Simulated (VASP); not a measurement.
BeBr2:

```
Be Br
1.0
     3.48533    0.00000    0.00000
    -1.74266    3.01838    0.00000
     0.00000    0.00000    6.09968
Be Br
1 2
Cartesian
  0.0000 0.0000 0.0000
  0.0000 2.0123 1.3663
  1.7427 1.0061 4.7334
```

The cell was built by a generator and needn't be a form met in nature.

Base run:

```yaml
Program: VASP 6.6.1
Functional: PBE
Potentials_or_basis: VASP PAW PBE potentials, release 64 (Be, Br)
Cutoff: 520 eV
k_mesh: 6 × 6 × 4
Occupations: gaussian, width 0.01 eV
Spin: no spin polarisation
```

Its results: band gap on the k mesh 4.27 eV, indirect (least direct gap 4.75 eV); pressure 1.3 GPa; largest force 0.051 eV/Å.

The run is repeated on the same cell with these changes: dispersion from none to D4. What comes out?

Band gap on the k mesh 4.27 eV, indirect (least direct gap 4.75 eV); pressure -0.4 GPa; largest force 0.049 eV/Å.

Dispersion adds attraction, which lowers the pressure at fixed volume and, as a term added to the energy, leaves the levels alone.

Caveats: this functional lacks dispersion, which binds the layers, so the pressure and a relaxed spacing across them are unreliable (some runs).

A k mesh can miss the band edges.

Not every run made on this cell is shown here.

Wall-clock times with 3 atoms in the input: PBE single point, 26 s; PBE+D4 single point, 27 s. They ran on one MPI rank of AMD EPYC 7R43 (Zen 3). Launch command: `mpirun -np 1 vasp_std > vasp.out`. The times give a sense of scale, and aren't a controlled comparison. The hosts were shared with other jobs.
